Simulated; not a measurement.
Method: DFT PBE, scalar-relativistic, plane waves, PAW. Settings: cutoff 420 eV, Γ-centred meshes spaced at most about 0.3 Å⁻¹, and about 0.25 Å⁻¹ or finer for metals (2π included), Gaussian smearing. Spin is collinear in cells that carry moments; the others ran without spin or lost their moments.

All energies are static (0 K, no zero-point motion).

**Question.** Which of these relaxed structures of TiWSe3 is the lowest in energy?
A.
(no moments)
```cif
data_structure
_symmetry_space_group_name_H-M 'P4mm'
_symmetry_Int_Tables_number 99
_cell_length_a 3.6798
_cell_length_b 3.6798
_cell_length_c 8.6926
_cell_angle_alpha 90.000
_cell_angle_beta 90.000
_cell_angle_gamma 90.000
_cell_volume 117.71
loop_
_atom_site_label
_atom_site_type_symbol
_atom_site_symmetry_multiplicity
_atom_site_Wyckoff_symbol
_atom_site_fract_x
_atom_site_fract_y
_atom_site_fract_z
_atom_site_occupancy
Ti1 Ti 1 a 0.00000 0.00000 0.92005 1
W1 W 1 b 0.50000 0.50000 0.74930 1
Se1 Se 2 c 0.00000 0.50000 0.53109 1
Se2 Se 1 b 0.50000 0.50000 0.04108 1
```

B.
(parallel moments up to 3.6 μB, with smaller opposite ones on Se)
```cif
data_structure
_symmetry_space_group_name_H-M 'Pm-3m'
_symmetry_Int_Tables_number 221
_cell_length_a 4.8877
_cell_length_b 4.8877
_cell_length_c 4.8877
_cell_angle_alpha 90.000
_cell_angle_beta 90.000
_cell_angle_gamma 90.000
_cell_volume 116.77
loop_
_atom_site_label
_atom_site_type_symbol
_atom_site_symmetry_multiplicity
_atom_site_Wyckoff_symbol
_atom_site_fract_x
_atom_site_fract_y
_atom_site_fract_z
_atom_site_occupancy
Ti1 Ti 1 b 0.50000 0.50000 0.50000 1
W1 W 1 a 0.00000 0.00000 0.00000 1
Se1 Se 3 c 0.50000 0.50000 0.00000 1
```

C.
(no moments)
```cif
data_structure
_symmetry_space_group_name_H-M 'Pm-3m'
_symmetry_Int_Tables_number 221
_cell_length_a 4.7923
_cell_length_b 4.7923
_cell_length_c 4.7923
_cell_angle_alpha 90.000
_cell_angle_beta 90.000
_cell_angle_gamma 90.000
_cell_volume 110.06
loop_
_atom_site_label
_atom_site_type_symbol
_atom_site_symmetry_multiplicity
_atom_site_Wyckoff_symbol
_atom_site_fract_x
_atom_site_fract_y
_atom_site_fract_z
_atom_site_occupancy
Ti1 Ti 1 a 0.00000 0.00000 0.00000 1
W1 W 1 b 0.50000 0.50000 0.50000 1
Se1 Se 3 d 0.50000 0.00000 0.00000 1
```

D.
(parallel moments up to 2.1 μB)
```cif
data_structure
_symmetry_space_group_name_H-M 'Pm-3m'
_symmetry_Int_Tables_number 221
_cell_length_a 4.9332
_cell_length_b 4.9332
_cell_length_c 4.9332
_cell_angle_alpha 90.000
_cell_angle_beta 90.000
_cell_angle_gamma 90.000
_cell_volume 120.06
loop_
_atom_site_label
_atom_site_type_symbol
_atom_site_symmetry_multiplicity
_atom_site_Wyckoff_symbol
_atom_site_fract_x
_atom_site_fract_y
_atom_site_fract_z
_atom_site_occupancy
Ti1 Ti 1 b 0.50000 0.50000 0.50000 1
Se1 Se 3 d 0.00000 0.00000 0.50000 1
W1 W 1 a 0.00000 0.00000 0.00000 1
```

**Answer.** A. The next of these, D, lies 0.43 eV/atom higher. Forms: A P4mm; D cubic perovskite type, Pm-3m; B cubic perovskite type, Pm-3m; C cubic perovskite type, Pm-3m. Counting Se atoms around Ti and W (those within 1.25 times the shortest such distance or 1.15 times the sum of covalent radii, 1.27 where that leaves under three; the shortest distance is added where it exceeds 1.18 times the sum of covalent radii): A has Ti 4, W 5; D has Ti 12 from 3.5 Å, W 6; B has Ti 6, W 12 from 3.5 Å; C has Ti 6, W 12 from 3.4 Å. A holds Se–Se nets (shortest 2.60 Å) (bonds between like non-metal atoms; other contacts aren't counted). All come from invented guesses.

No dispersion correction is applied, so the spacing and binding between layers, chains or molecules are poorly described (P4mm), and this can change margins and order among such cells. Spin–orbit coupling, which can matter for W, is left out. Another magnetic order may lie lower. Cells relaxed within their symmetry can be saddle points. Some structure types and database cells were kept out of the candidates from the start, so a known form may be missing.
